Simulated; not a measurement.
# Calculated gradients around a point defect for SiC with Sb replacing C

Defect: Sb replacing C, cell charge -1, 48 atoms; a supercell of SiC (wurtzite type, P6_3mc) built from a structure deposited in the COD, with the ions relaxed around the defect (PBE).

```yaml
crystal:
  lattice:
    - [6.15200, 0.00000, 0.00000]
    - [-4.61400, 7.99168, 0.00000]
    - [0.00000, 0.00000, 10.09600]
  atoms:
    - { symbol: Si, position: [0.16729, 0.22316, 0.96521] }
    - { symbol: Si, position: [0.16879, 0.22445, 0.50217] }
    - { symbol: Si, position: [0.16776, 0.55724, 0.00412] }
    - { symbol: Si, position: [0.16406, 0.55707, 0.50501] }
    - { symbol: Si, position: [0.16735, 0.88973, 0.99977] }
    - { symbol: Si, position: [0.16709, 0.88759, 0.50525] }
    - { symbol: Si, position: [0.66725, 0.22321, 0.00078] }
    - { symbol: Si, position: [0.66863, 0.22437, 0.50731] }
    - { symbol: Si, position: [0.66843, 0.55783, 0.00305] }
    - { symbol: Si, position: [0.67355, 0.55947, 0.50354] }
    - { symbol: Si, position: [0.66608, 0.88843, 0.00049] }
    - { symbol: Si, position: [0.66378, 0.88617, 0.50490] }
    - { symbol: Si, position: [0.37636, 0.07686, 0.27211] }
    - { symbol: Si, position: [0.33684, 0.11027, 0.74644] }
    - { symbol: Si, position: [0.36281, 0.48559, 0.26384] }
    - { symbol: Si, position: [0.33756, 0.44986, 0.74790] }
    - { symbol: Si, position: [0.33382, 0.78411, 0.25331] }
    - { symbol: Si, position: [0.33261, 0.77734, 0.75352] }
    - { symbol: Si, position: [0.73593, 0.07320, 0.27237] }
    - { symbol: Si, position: [0.82822, 0.10962, 0.74657] }
    - { symbol: Si, position: [0.83294, 0.44320, 0.25108] }
    - { symbol: Si, position: [0.83522, 0.44691, 0.75471] }
    - { symbol: Si, position: [0.84111, 0.78241, 0.24998] }
    - { symbol: Si, position: [0.83382, 0.77775, 0.75306] }
    - { symbol: Sb, position: [0.15521, 0.20858, 0.19539] }
    - { symbol: C, position: [0.16826, 0.22434, 0.69072] }
    - { symbol: C, position: [0.16517, 0.56283, 0.19114] }
    - { symbol: C, position: [0.16457, 0.55670, 0.69058] }
    - { symbol: C, position: [0.15987, 0.88069, 0.18285] }
    - { symbol: C, position: [0.16521, 0.88669, 0.69040] }
    - { symbol: C, position: [0.67307, 0.23073, 0.18252] }
    - { symbol: C, position: [0.67065, 0.22725, 0.69109] }
    - { symbol: C, position: [0.67851, 0.56347, 0.19071] }
    - { symbol: C, position: [0.67131, 0.55756, 0.68943] }
    - { symbol: C, position: [0.65582, 0.87361, 0.18429] }
    - { symbol: C, position: [0.66419, 0.88561, 0.69022] }
    - { symbol: C, position: [0.33634, 0.11019, 0.45240] }
    - { symbol: C, position: [0.33802, 0.10903, 0.93012] }
    - { symbol: C, position: [0.33985, 0.45266, 0.44791] }
    - { symbol: C, position: [0.33920, 0.45209, 0.93318] }
    - { symbol: C, position: [0.33123, 0.77626, 0.44145] }
    - { symbol: C, position: [0.33316, 0.77795, 0.93890] }
    - { symbol: C, position: [0.82936, 0.10955, 0.45251] }
    - { symbol: C, position: [0.82496, 0.10838, 0.93052] }
    - { symbol: C, position: [0.83296, 0.44425, 0.43982] }
    - { symbol: C, position: [0.83511, 0.44696, 0.94042] }
    - { symbol: C, position: [0.83669, 0.78040, 0.43918] }
    - { symbol: C, position: [0.83398, 0.77841, 0.93778] }
```

Atom numbers follow the list; atoms alike are taken as one site, whose name carries the number of the first.

The defect sits at fractional position (0.1552, 0.2086, 0.1954).

Method: Kohn–Sham DFT, r2SCAN, plane waves and PAW, scalar-relativistic, 500 eV cutoff, Γ-centred 4×3×2 k-points, Fermi–Dirac smearing 0.01 eV, cell charge -1.

C_Q = eQV_zz/h, which is 24.18 MHz for Q = 1 b and V_zz = 10²¹ V/m²; η = (V_xx − V_yy)/V_zz.

Moments used: Q(121Sb) = -543.0 mb. A dash for C_Q marks nuclei without such a moment.

The last gradient column comes from a run on the pure host: its own cell of 4 atoms at the same lattice, r2SCAN, 12×12×7 k-points, ions relaxed with PBE. Small differences can come from the two k-meshes.

Q: What gradients do the nuclei at and around the defect feel?

A: The run is not spin-polarised.

| site | atoms alike | distance (Å) | to the next image (Å) | V_zz (10²¹ V/m²) | η | C_Q (MHz) | V_zz (η) in the pure host |
| --- | --- | --- | --- | --- | --- | --- | --- |
| Sb | 1 | 0.00 | 6.15 | -14.43 | 0.90 | 189 | C 0.20 (0.00) |
| Si15 | 1 | 2.32 | 6.02 | -1.20 | 0.47 | – | 0.37 (0.00) |
| Si1 | 1 | 2.33 | 6.57 | 1.95 | 0.07 | – | 0.37 (0.00) |
| Si13 | 1 | 2.36 | 4.38 | -3.93 | 0.30 | – | 0.37 (0.00) |
| Si19 | 1 | 2.37 | 4.40 | -4.37 | 0.30 | – | 0.37 (0.00) |
| C29 | 1 | 3.04 | 5.30 | -0.94 | 0.83 | – | 0.20 (0.00) |
| C31 | 1 | 3.08 | 3.09 | -1.59 | 0.16 | – | 0.20 (0.00) |
| C35 | 1 | 3.08 | 5.32 | -0.81 | 0.79 | – | 0.20 (0.00) |
| Si2 | 1 | 3.10 | 6.88 | 1.49 | 0.81 | – | 0.37 (0.00) |
| C28 | 1 | 5.93 | 6.01 | -0.066 | 0.18 | – | 0.20 (0.00) |
| Si18 | 1 | 6.42 | 6.42 | -0.39 | 0.36 | – | 0.37 (0.00) |

The nearest sites are listed, then the nearest (where missing) and the farthest of each element: 11 of 48 sites, with |V_zz| up to 1.44 on the others.

Against the pure host, among the host's own atoms, the gradient tensor moves most on Si19 at 2.37 Å, by 4.24 along its most changed direction (V_zz from 0.37 to -4.37, now along another axis); on Si18, the farthest listed (6.42 Å), it moves by 0.74. On Si15, Si13, Si19, C29, C31, C35 and C28 the largest value lies along another axis than in the host, so the two V_zz can't be compared directly. On Si18 the defect's part outweighs the host's, and V_zz turns sign along the same axis.

The impurity has 4 Si at 2.32–2.37 Å.

The defect repeats with the cell of 48 atoms, so it feels its images. C31, C28 and Si18 lie about as near to a second image as to the first, so V_zz and η there (zeros too) aren't those beside a lone defect. The shape of the repeated cell lowers the symmetry of the defect's site from 3m to 1, so η and the spread among like neighbours partly reflect the cell. A uniform background compensates the cell's charge. Without spin–orbit coupling (the program notes it for Sb) the gradients can shift by some per cent, and by up to a factor of two as the program warns. With these PAW files V_zz is typically within 2 to 3 % of all-electron values, but misses above 10 % occur on Sb. With a gap of 0.5 eV on this mesh, small gradients can still move by 0.1 × 10²¹ V/m² or more as the k-mesh gets denser. The cell keeps the host's lattice, and with the defect in it the r2SCAN pressure is 9 GPa (in a charged cell this depends on the convention for the mean potential). Where η is near 1 the sign of V_zz means little. At these positions the forces reach 0.3 eV/Å with r2SCAN.

Of two timed runs behind this (inputs of 4 to 48 atoms), the shorter took 21 s of wall time and the longer 6.9 min, on one thread of Arm Neoverse N1 or Arm Neoverse V1. Launch command: `dft run input.yaml --threads 1 --pin off --max-ram 3072MiB --backend cpu --events-out ev --progress --plain --runs-dir out`. The machines were shared, so the times are rough. The program was a development build.
